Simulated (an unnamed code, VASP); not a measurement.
## Cross-check of Si12H4O between VASP and the unnamed code

Aim: how closely do two programs agree when they are given the same cell, functional and k mesh? Of the first pair: The cell is taken from a series of runs on this material, whose earlier steps may have relaxed, scaled, displaced or heated it; both programs get it as it stands.

Calculated with the unnamed code; plane waves, with VASP 6.6.1 beside it; PBE.

### 1. Set-up

The cell holds 34 atoms: 8 H, 2 O and 24 Si. Cell: a = 7.679 Å, b = 7.679 Å, c = 24.634 Å, α = 90.0°, β = 90.0°, γ = 60.0°. It derives from Si. As first built, before any earlier steps moved the atoms or strained the cell (in the runner's words): kind terminated face; group OH; share_of_top_atoms 0.5; rest H; oxygen_in_back_bonds 0; lower_face H. Vacuum lies along c.

### 2. The unnamed code: single point, PBE, pair 1

The unnamed code runs on its default PAW (the set named soft_2) files.

With cell and atoms fixed, the geometry can't cause a difference; cores, projectors, grids and the points listed under the comparison can.

Input file input.yaml:

```yaml
crystal:
  lattice:
    - [7.6791796437, 0.0, 0.0]
    - [3.8395898218, 6.6503646517, 0.0]
    - [0.0, 0.0, 24.6337769138]
  atoms:
    - { symbol: H, position: [0.0851488147, 0.0138316145, 0.7191007899] }
    - { symbol: H, position: [0.5851488147, 0.0138316145, 0.7191007899] }
    - { symbol: O, position: [-0.0116136615, -0.0094789493, 0.6997978632] }
    - { symbol: O, position: [0.4883863385, -0.0094789493, 0.6997978632] }
    - { symbol: H, position: [0.0011056138, 0.4978066855, 0.6917620396] }
    - { symbol: H, position: [0.5011056138, 0.4978066855, 0.6917620396] }
    - { symbol: Si, position: [-0.000562578, -0.0025607089, 0.6315037534] }
    - { symbol: Si, position: [0.499437422, -0.0025607089, 0.6315037534] }
    - { symbol: Si, position: [0.0011790059, 0.4980799479, 0.6307137553] }
    - { symbol: Si, position: [0.5011790059, 0.4980799479, 0.6307137553] }
    - { symbol: Si, position: [0.834629961, 0.3311513503, 0.5994344329] }
    - { symbol: Si, position: [0.334629961, 0.3311513503, 0.5994344329] }
    - { symbol: Si, position: [0.8328377323, 0.8316463319, 0.5995000425] }
    - { symbol: Si, position: [0.3328377323, 0.8316463319, 0.5995000425] }
    - { symbol: Si, position: [0.8337085119, 0.3329487865, 0.5035346077] }
    - { symbol: Si, position: [0.3337085119, 0.3329487865, 0.5035346077] }
    - { symbol: Si, position: [0.8331060703, 0.8338766253, 0.5034557355] }
    - { symbol: Si, position: [0.3331060703, 0.8338766253, 0.5034557355] }
    - { symbol: Si, position: [0.1666850843, 0.1669368371, 0.4710287065] }
    - { symbol: Si, position: [0.6666850843, 0.1669368371, 0.4710287065] }
    - { symbol: Si, position: [0.1667717749, 0.6665887413, 0.4711273826] }
    - { symbol: Si, position: [0.6667717749, 0.6665887413, 0.4711273826] }
    - { symbol: Si, position: [0.166666667, 0.166666667, 0.375247085] }
    - { symbol: Si, position: [0.666666667, 0.166666667, 0.375247085] }
    - { symbol: Si, position: [0.166666667, 0.666666667, 0.375247085] }
    - { symbol: Si, position: [0.666666667, 0.666666667, 0.375247085] }
    - { symbol: Si, position: [0.0, 0.0, 0.343430893] }
    - { symbol: Si, position: [0.5, 0.0, 0.343430893] }
    - { symbol: Si, position: [0.0, 0.5, 0.343430893] }
    - { symbol: Si, position: [0.5, 0.5, 0.343430893] }
    - { symbol: H, position: [0.0, 0.0, 0.284162677] }
    - { symbol: H, position: [0.5, 0.0, 0.284162677] }
    - { symbol: H, position: [0.0, 0.5, 0.284162677] }
    - { symbol: H, position: [0.5, 0.5, 0.284162677] }
kpoints:
  mp_grid: { grid: [3, 3, 1] }
scf:
  occupations: { method: fermi_dirac, width: 0.02 }
  n_extra_bands: 36
hamiltonian:
  xc: pbe
  pseudopotentials: { kind: paw }
output:
  forces: true
  write_potential: true
  volumetric_format: []
  dos:
    projected:
      site_lists:
        adsorbate: [2, 0, 3, 1, 4, 5]
        layer_1: [6, 7, 8, 9]
        layer_2: [10, 11, 12, 13]
        layer_3: [14, 15, 16, 17]
        middle: [18, 19, 20, 21]
        other_layers: [22, 23, 24, 25, 26, 27, 28, 29, 30, 31, 32, 33]
    de: 0.05
    e_range: [-30, 12]
    method: { smearing: { sigma: 0.12, scheme: gaussian } }
  eigenstates:
    kpoints:
      - [0.33333333, -0.33333333, 0.0]
      - [0.25, -0.375, 0.0]
      - [0.16666667, -0.41666667, 0.0]
      - [0.08333333, -0.45833333, 0.0]
      - [0.0, 0.5, 0.0]
      - [-0.08333333, 0.45833333, 0.0]
      - [-0.16666667, 0.41666667, 0.0]
      - [-0.25, 0.375, 0.0]
      - [-0.33333333, 0.33333333, 0.0]
      - [-0.41666667, 0.29166667, 0.0]
      - [0.5, 0.25, 0.0]
      - [0.41666667, 0.20833333, 0.0]
      - [0.33333333, 0.16666667, 0.0]
      - [0.25, 0.125, 0.0]
      - [0.16666667, 0.08333333, 0.0]
      - [0.08333333, 0.04166667, 0.0]
      - [0.0, 0.0, 0.0]
      - [0.07142857, 0.0, 0.0]
      - [0.14285714, 0.0, 0.0]
      - [0.21428571, 0.0, 0.0]
      - [0.28571429, 0.0, 0.0]
      - [0.35714286, 0.0, 0.0]
      - [0.42857143, 0.0, 0.0]
      - [0.5, 0.0, 0.0]
      - [-0.42857143, 0.0, 0.0]
      - [-0.35714286, 0.0, 0.0]
      - [-0.28571429, 0.0, 0.0]
      - [-0.21428571, 0.0, 0.0]
      - [-0.14285714, 0.0, 0.0]
      - [-0.07142857, 0.0, 0.0]
      - [0.04166667, 0.08333333, 0.0]
      - [0.08333333, 0.16666667, 0.0]
      - [0.125, 0.25, 0.0]
      - [0.16666667, 0.33333333, 0.0]
      - [0.20833333, 0.41666667, 0.0]
      - [0.25, 0.5, 0.0]
      - [0.29166667, -0.41666667, 0.0]
    e_range: [-8.0, 6.0]
    unfold:
      supercell_matrix: [[2, 0, 0], [0, 2, 0], [0, 0, 1]]
      layers:
        axis: 3
        edges: [0.121784, 0.386179, 0.397636, 0.605627, 0.615105, 0.881477]
efield:
  axis: 3
  dipole_correction: true
```

Run with:

```sh
dft run input.yaml --threads 4 --pin off --max-ram 11264MiB --backend cpu --events-out ev --progress --plain --runs-dir out
```

Numbers of over 12 decimals in the logs are rounded to 6 here.

The log of the run:

```text
scf.n_extra_bands = 36 over 58 filled bands (N_el = 116.0): the run solves 94 bands
Engine: dft, aarch64-unknown-linux-gnu
Pseudopotentials: kind: paw
Pseudopotential: H, paw, valence charge 1, recommended cutoff 420 eV (normal), H.paw
Pseudopotential: O, paw, valence charge 6, recommended cutoff 420 eV (normal), O.paw
Pseudopotential: Si, paw, valence charge 4, recommended cutoff 420 eV (normal), Si.paw
Functional definition: PBE
  parameter kappa = 0.804
  parameter beta = 0.066725
  exchange = pbe_x(kappa = kappa, mu = beta*pi^2/3)
  correlation = pbe_c(beta = beta)
Crystal: 34 atoms, lattice volume = 1258.031 Å³
Basis set: ecut = 420 eV, 24545 PW (Γ), exchange–correlation on 108×108×360 points (8 copies of the dense FFT grid, shifted against one another)
Bands: 94, of which v1, the nominal top of the filled ones, is band 58 counted from 1 (57 counted from 0)
Symmetry: 2 space group operations
Space group: P1 (ITA 1), of the structure as read, at distance tolerance 1.1e-4 Å
k-points: 5 of 9 (time reversal used)
Non-local potential: H, projectors of the file, l = 0: 2, l = 1: 1
Non-local potential: O, projectors of the file, l = 0: 2, l = 1: 2, l = 2: 1
Non-local potential: Si, projectors of the file, l = 0: 2, l = 1: 2, l = 2: 2
PAW form: soft (Blöchl's): semilocal exchange-correlation on the pseudo side does not see the compensation charge
PAW one-centre angular grid: H, 110 points (default); XC on 64 Gauss nodes
PAW one-centre angular grid: O, 110 points (default); XC on 64 Gauss nodes
PAW one-centre angular grid: Si, 110 points (default); XC on 64 Gauss nodes
Initial density: superposition of atomic densities (neutral atoms: chi_scale 0, normalization atom), corrected by the library's trained network
Initial wavefunctions: pseudopotential atomic-orbital guess
Functional: x = pbe(κ = 0.804, μ = 0.219515), c = pbe(β = 0.066725)
SCF iter   1: F=—  HF=-16521.447477 eV  |F-HF|=—  |Δ(HF+E_count)|=         —  Δρ=1.99e-3  dr2=4.60e-1  ethr=1.77e-3  p=-0.052 e·Å  D=-7.49e-3 V/Å  ΔV_dip=0.18 eV  dr2_dipole=2.19e-2  V_vac-E_F(+/−)=3.84/3.66 eV  ⟨swp⟩=8.4  Hψ=2681  notcnv=0  defer=39
efield: sawtooth ramp at fractional position 0.9516 (placed from the atoms, in the widest stretch of the axis that holds none; the zero of the levels goes with the place), width 0.1000; the density the first Hamiltonian is built on has a dipole p = -0.052 e·Å; the dipole correction subtracts the counter field D = -7.49e-3 V/Å, which shifts the + side's vacuum level by +0.18 eV against the − side's; the planar-averaged density in the ramp window peaks in size at 1.1e-5 e/Å³
preconditioner: auto → Resta (q_TF=auto, 1.834 Å⁻¹)  ε∞=2.7  [insulator: Δε(μ)=1.075 eV  Ē_g=8.513 eV  σ=0.020 eV  W_gap=1.00  n_scr=134 (ndim 8)  ℏωp=11.1 eV  f_vac=0.508  D(μ)=0.00/eV (n_scr^D=0)  ε∞_Penn≈2.7  vacuum switching on, ρ_ref=5.3e-3 e/Å³]
SCF iter   2: F=—  HF=-16521.385305 eV  |F-HF|=—  |Δ(HF+E_count)|=   6.22e-2  Δρ=9.69e-4  dr2=5.69e-2  ethr=3.96e-4  p=0.053 e·Å  D=7.66e-3 V/Å  ΔV_dip=-0.19 eV  dr2_dipole=1.04e-2  V_vac-E_F(+/−)=4.00/4.19 eV  ⟨swp⟩=3.0  Hψ=633  notcnv=0  defer=141
SCF iter   3: F=—  HF=-16521.379072 eV  |F-HF|=—  |Δ(HF+E_count)|=   6.23e-3  Δρ=4.09e-4  dr2=3.95e-3  ethr=4.91e-5  p=0.002 e·Å  D=2.53e-4 V/Å  ΔV_dip=-0.01 eV  dr2_dipole=1.46e-3  V_vac-E_F(+/−)=4.03/4.03 eV  ⟨swp⟩=3.0  Hψ=530  notcnv=0  defer=141
SCF iter   4: F=—  HF=-16521.379765 eV  |F-HF|=—  |Δ(HF+E_count)|=   6.93e-4  Δρ=2.43e-4  dr2=1.36e-3  ethr=3.40e-6  p=0.024 e·Å  D=3.40e-3 V/Å  ΔV_dip=-0.08 eV  dr2_dipole=1.11e-4  V_vac-E_F(+/−)=3.99/4.08 eV  ⟨swp⟩=2.0  Hψ=573  notcnv=0  defer=141
SCF iter   5: F=—  HF=-16521.380345 eV  |F-HF|=—  |Δ(HF+E_count)|=   5.80e-4  Δρ=1.19e-4  dr2=1.78e-4  ethr=1.17e-6  p=0.023 e·Å  D=3.33e-3 V/Å  ΔV_dip=-0.08 eV  dr2_dipole=2.76e-6  V_vac-E_F(+/−)=4.00/4.09 eV  ⟨swp⟩=2.0  Hψ=492  notcnv=0  defer=141
SCF iter   6: F=—  HF=-16521.380410 eV  |F-HF|=—  |Δ(HF+E_count)|=   6.49e-5  Δρ=3.00e-5  dr2=1.63e-5  ethr=1.54e-7  p=0.025 e·Å  D=3.61e-3 V/Å  ΔV_dip=-0.09 eV  dr2_dipole=7.62e-8  V_vac-E_F(+/−)=4.00/4.09 eV  ⟨swp⟩=2.0  Hψ=604  notcnv=0  defer=141
SCF iter   7: F=—  HF=-16521.380414 eV  |F-HF|=—  |Δ(HF+E_count)|=   4.66e-6  Δρ=1.14e-5  dr2=1.95e-6  ethr=1.40e-8  p=0.025 e·Å  D=3.66e-3 V/Å  ΔV_dip=-0.09 eV  dr2_dipole=5.06e-9  V_vac-E_F(+/−)=4.00/4.10 eV  ⟨swp⟩=2.0  Hψ=750  notcnv=0  defer=141
SCF iter   8: F=—  HF=-16521.380416 eV  |F-HF|=—  |Δ(HF+E_count)|=   2.06e-6  Δρ=2.71e-6  dr2=1.49e-7  ethr=1.68e-9  p=0.026 e·Å  D=3.68e-3 V/Å  ΔV_dip=-0.09 eV  dr2_dipole=1.67e-9  V_vac-E_F(+/−)=4.00/4.10 eV  ⟨swp⟩=2.0  Hψ=528  notcnv=0  defer=141
SCF iter   9: F=-16521.380416 eV  HF=-16521.380416 eV  |F-HF|=1.45e-8  |Δ(HF+E_count)|=   7.36e-8  Δρ=1.08e-6  dr2=1.60e-8  ethr=8.62e-11  p=0.026 e·Å  D=3.68e-3 V/Å  ΔV_dip=-0.09 eV  dr2_dipole=5.81e-11  V_vac-E_F(+/−)=4.00/4.10 eV  ⟨swp⟩=21.8  Hψ=4851  notcnv=0
[...]
WARN: The output density's exchange-correlation potential varies sharply where the density is thin. Do not read a vacuum level from v_tot or v_xc, or from such a field of the output density. On a cell that repeats whose density bears no net charge and no dipole along the vacuum's axis use v_es (v_loc + v_h of the components); under efield.dipole_correction with no amplitude use v_es + v_field, which holds any externa [...]
SCF converged after 9 iterations
Free energy (F): -16521.380416 eV
Harris-Foulkes:  -16521.380416 eV  (|F-HF|=1.45e-8)
Internal energy: -16521.380416 eV  (E = F + TS)
E sigma→0 (E₀):  -16521.380416 eV
Fermi energy:    0.290952 eV
Dipole field:    D = 0.003680 V/Å  (p = 0.025583 e·Å, saw-weighted, corrected)
Work function:   Φ+ = 4.0049 eV   Φ− = 4.0955 eV
Levels:          The Fermi level and band energies are counted from a zero that moves with the ramp; work functions are not
--- Per-component energies (eV) ---
  E_band       = -671.957818
  E_kinetic    = 1430.444463
  E_local      = -31753.372852  (includes V_loc(G=0)·N_el)
  E_nonlocal   = 732.474188
  E_hartree    = 15227.909245
  E_xc         = -1541.238219
  E_vxc        = -1398.817969  (∫ρ·V_xc dr)
  E_paw        = -12629.438491  (= ΣΔE_a)
  E_vpaw       = -138.414347  (= ΣTr[D̂ρ^β])
  E_aug_tail   = -0.004807  (compensation charges beyond the density's cutoff)
  E_efield     = 0.000047  (sawtooth field / dipole correction)
  E_vefield    = -0.085829  (∫n·V_field dr)
  E_ewald      = 12011.846010
  E_smearing   = -0.000000  (= −TS)
  E_closure    = 0.000000  (closes the sum)
  Σ components = -16521.380416   (vs F -16521.380416, Δ=0.00e0)
--- Forces (eV/Å), atoms counted from 1 ---
  atom   1  H      0.00053964     0.00075472     0.00247896
  atom   2  H      0.00053964     0.00075472     0.00247896
  atom   3  O     -0.00119707     0.00016933    -0.00040077
  atom   4  O     -0.00119707     0.00016933    -0.00040077
  atom   5  H     -0.00073575     0.00028910     0.00024862
  atom   6  H     -0.00073575     0.00028910     0.00024862
  atom   7  Si     0.00111317     0.00043631     0.00062426
  atom   8  Si     0.00111317     0.00043631     0.00062426
  atom   9  Si     0.00040262    -0.00102186    -0.00059915
  atom  10  Si     0.00040262    -0.00102186    -0.00059915
  atom  11  Si    -0.00042423     0.00060765    -0.00196396
  atom  12  Si    -0.00042423     0.00060765    -0.00196396
  atom  13  Si    -0.00075957    -0.00051831     0.00065186
  atom  14  Si    -0.00075957    -0.00051831     0.00065186
  atom  15  Si    -0.00059595     0.00037698     0.00116256
  atom  16  Si    -0.00059595     0.00037698     0.00116256
  atom  17  Si    -0.00048625    -0.00028783    -0.00174149
  atom  18  Si    -0.00048625    -0.00028783    -0.00174149
  atom  19  Si    -0.00010630     0.00147517    -0.00003724
  atom  20  Si    -0.00010630     0.00147517    -0.00003724
  atom  21  Si     0.00027270    -0.00228170    -0.00063184
  atom  22  Si     0.00027270    -0.00228170    -0.00063184
  atom  23  Si     0.00168287    -0.00511267    -0.08273816
  atom  24  Si     0.00168287    -0.00511267    -0.08273816
  atom  25  Si     0.00015896     0.00465940    -0.06717184
  atom  26  Si     0.00015896     0.00465940    -0.06717184
  atom  27  Si    -0.00053581    -0.00154854     0.84948515
  atom  28  Si    -0.00053581    -0.00154854     0.84948515
  atom  29  Si     0.00005519     0.00147980     0.85215340
  atom  30  Si     0.00005519     0.00147980     0.85215340
  atom  31  H      0.00039705     0.00019516    -0.77607724
  atom  32  H      0.00039705     0.00019516    -0.77607724
  atom  33  H      0.00024174     0.00033398    -0.77544273
  atom  34  H      0.00024174     0.00033398    -0.77544273
  max |Σ_I F_I| component: 4.60e-5 eV/Å
--- Band table (eV; the first three rows and the last of 5) ---
  k-point 0: bands = [... 54 lower, -0.6887, -0.6574, -0.2557, -0.2312, 0.8228, 0.8320, 0.8379, 1.3052, ... 32 higher]
  k-point 1: bands = [... 54 lower, -1.5579, -1.2956, -1.1647, -0.6495, 0.9516, 1.5363, 1.6476, 1.7502, ... 32 higher]
  k-point 2: bands = [... 54 lower, -1.5737, -1.2473, -1.1543, -0.6350, 0.9731, 1.5820, 1.5926, 1.7420, ... 32 higher]
  k-point 4: bands = [... 54 lower, -1.9003, -1.5651, -1.4687, -1.4093, 1.8948, 1.9319, 2.2943, 2.3499, ... 32 higher]
```

Run time: 4.2 min. Hardware: 4 threads of Arm Neoverse V2, shared host; peak memory 4.8 GiB.

Reading the cycles: dr2 is the Hartree energy of the density residual (eV), the measure of convergence; HF is the Harris–Foulkes estimate of the energy, which meets the free energy F at convergence.

### 3. VASP: single point, PBE, pair 1

The same cell, functional, mesh and smearing now go to VASP, with its own data sets.

Lines of VASP's logs that name or quote its potential files are left out.

Input file INCAR:

```
SYSTEM = Si12H4O
PREC = Accurate
ENCUT = 520
EDIFF = 1E-06
NELM = 120
ISMEAR = -1
SIGMA = 0.02
LREAL = Auto
ALGO = Normal
GGA = PE
NBANDS = 84
LORBIT = 11
LWAVE = .FALSE.
LCHARG = .FALSE.
ISIF = 2
LDIPOL = .TRUE.
IDIPOL = 3
DIPOL = 0.5 0.5 0.502
LVHAR = .TRUE.
LASPH = .TRUE.
GGA_COMPAT = .FALSE.
EFERMI = MIDGAP
NELMDL = -8
KPAR = 4
```

Input file POSCAR:

```
Si12H4O
1.0
    7.6791796437      0.0000000000      0.0000000000
    3.8395898218      6.6503646517      0.0000000000
    0.0000000000      0.0000000000     24.6337769138
H O Si
8 2 24
Direct
    0.0851488147      0.0138316145      0.7191007899
    0.5851488147      0.0138316145      0.7191007899
    0.0011056138      0.4978066855      0.6917620396
    0.5011056138      0.4978066855      0.6917620396
    0.0000000000      0.0000000000      0.2841626770
    0.5000000000      0.0000000000      0.2841626770
    0.0000000000      0.5000000000      0.2841626770
    0.5000000000      0.5000000000      0.2841626770
    0.9883863385      0.9905210507      0.6997978632
    0.4883863385      0.9905210507      0.6997978632
    0.9994374220      0.9974392911      0.6315037534
    0.4994374220      0.9974392911      0.6315037534
    0.0011790059      0.4980799479      0.6307137553
    0.5011790059      0.4980799479      0.6307137553
    0.8346299610      0.3311513503      0.5994344329
    0.3346299610      0.3311513503      0.5994344329
    0.8328377323      0.8316463319      0.5995000425
    0.3328377323      0.8316463319      0.5995000425
    0.8337085119      0.3329487865      0.5035346077
    0.3337085119      0.3329487865      0.5035346077
    0.8331060703      0.8338766253      0.5034557355
    0.3331060703      0.8338766253      0.5034557355
    0.1666850843      0.1669368371      0.4710287065
    0.6666850843      0.1669368371      0.4710287065
    0.1667717749      0.6665887413      0.4711273826
    0.6667717749      0.6665887413      0.4711273826
    0.1666666670      0.1666666670      0.3752470850
    0.6666666670      0.1666666670      0.3752470850
    0.1666666670      0.6666666670      0.3752470850
    0.6666666670      0.6666666670      0.3752470850
    0.0000000000      0.0000000000      0.3434308930
    0.5000000000      0.0000000000      0.3434308930
    0.0000000000      0.5000000000      0.3434308930
    0.5000000000      0.5000000000      0.3434308930
```

Input file KPOINTS:

```
Automatic mesh
0
Gamma
3 3 1
0 0 0
```

Potentials, in the order of the species: H, O and Si (PBE family, release 64).

Run with:

```sh
mpirun -np 4 vasp_std
```

The log of the run:

```text
[banner, memory and clock lines left out]
running    4 mpi-ranks, on    1 nodes
[...]
LDA part: xc-table for (Slater+PW92), standard interpolation
 POSCAR, INCAR and KPOINTS ok, starting setup
[...]
entering main loop
       N       E                     dE             d eps       ncg     rms          rms(c)
DAV:   1     0.602696345031E+03    0.60270E+03   -0.39142E+04   840   0.103E+03
DAV:   2    -0.925844819893E+02   -0.69528E+03   -0.66735E+03  1156   0.197E+02
DAV:   3    -0.176351141791E+03   -0.83767E+02   -0.82810E+02  1024   0.687E+01
DAV:   4    -0.179703698336E+03   -0.33526E+01   -0.33388E+01  1160   0.155E+01
[...]
DAV:  30    -0.172265656696E+03   -0.10817E-05   -0.15968E-07   712   0.126E-03    0.445E-04
DAV:  31    -0.172265659166E+03   -0.24701E-05   -0.17455E-07   736   0.109E-03    0.633E-04
DAV:  32    -0.172265659408E+03   -0.24147E-06   -0.32040E-08   712   0.509E-04
   1 F= -.17226566E+03 E0= -.17226566E+03  d E =-.143175E-11
```

OUTCAR, selected parts (step 3):

```text
  Total        5.3679824      5.6907628      4.0742752      0.0448515      0.0290092      0.1022125
  in kB        6.8364459      7.2475259      5.1888325      0.0571211      0.0369450      0.1301737
  external PRESSURE =       6.4242681 kB  Pullay stress =       0.0000000 kB

 POSITION                                       TOTAL-FORCE (eV/Angst)
 -----------------------------------------------------------------------------------
      0.70698      0.09199     17.71417         0.077821      0.013249      0.083567
      4.54657      0.09199     17.71417         0.077821      0.013249      0.083567
      1.91986      3.31060     17.04071        -0.000805      0.000145     -0.010400
      5.75945      3.31060     17.04071        -0.000805      0.000145     -0.010400
      0.00000      0.00000      7.00000         0.000302     -0.000198     -0.762632
      3.83959      0.00000      7.00000         0.000302     -0.000198     -0.762632
      1.91979      3.32518      7.00000         0.000124     -0.000032     -0.761996
      5.75938      3.32518      7.00000         0.000124     -0.000032     -0.761996
     11.39319      6.58733     17.23866        -0.063642     -0.010769     -0.026796
      7.55360      6.58733     17.23866        -0.063642     -0.010769     -0.026796
     11.50462      6.63334     15.55632        -0.013246     -0.000200     -0.054424
      7.66503      6.63334     15.55632        -0.013246     -0.000200     -0.054424
      1.92148      3.31241     15.53686        -0.000454     -0.000324      0.008601
      5.76107      3.31241     15.53686        -0.000454     -0.000324      0.008601
[...]
-----------------------------------------------------------------------------------
    total drift:                                0.003372      0.012737     -0.015276

  FREE ENERGIE OF THE ION-ELECTRON SYSTEM (eV)
  ---------------------------------------------------
  free  energy   TOTEN  =      -172.2656594077 eV

  energy  without entropy=     -172.2656594077  energy(sigma->0) =     -172.26565941

[... 3 further parts left out ...]
[key lines of the parts left out:]
E-fermi :   0.0850
```

(Part 1 of 2 ends here.)

[Lines on the potential files, build, host, timing and source positions are cut from VASP's logs without a mark.]

[Logs are printed without paths, hosts, clocks, repeated set-up lines and the standing remarks that a program may print on its own settings, such as how far it seeks lower states.]

[Hosts, paths, dates, database ids (printed as entryN), source tags and the programs' standing remarks are cut or masked in the printed files.]

[VASP runs that did not converge can be left out without a line of their own.]
